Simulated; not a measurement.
# Structures of Sc$_{3}$F: which is lowest?

Plane-wave DFT with scalar-relativistic PAW potentials, cutoff 420 eV, Γ-centred meshes chosen by cell and gap, Gaussian smearing with energies taken to zero width. Every cell was relaxed (cell and atoms) in a run of its own, within the symmetry of its start. Functional: PBE.

Relaxed structures (starts from databases or built by putting these elements on another compound's sites):
A. Fm-3m, 4 atoms in the computed cell, a = 7.075 Å; sites (symmetry × multiplicity) Sc -43m × 8 + m-3m × 4, F m-3m × 4; start: built
B. P4/mmm, 4 atoms in the computed cell, a = 5.175 Å, c = 3.186 Å; sites (symmetry × multiplicity) Sc 4/mmm × 1 + mmm. × 2, F 4/mmm × 1; start: built

**Question.** Rank them by energy. Could pressure change the order?

**Answer.**
| structure | group | E − E(lowest) (meV/atom) | V (Å³/atom) | gap on mesh (eV) |
| --- | --- | --- | --- | --- |
| B | P4/mmm | 0.0 | 21.33 | 0.00 |
| A | Fm-3m | 393 | 22.14 | 0.00 |

B is lowest, 393 meV/atom under A. The lowest is also the densest of these, so pressure wouldn't bring one of the others in at first order. Other structures may lie lower than all of these, and vibrations aren't counted.

Cost: of two timed runs behind this (PBE cell relaxation; inputs of 4 atoms), the shorter needed 30 s of wall time and the longer 44 s, on one thread of Arm Neoverse V1 or Intel Xeon 6975P-C (Granite Rapids). The hosts were shared, and the program was a development build.
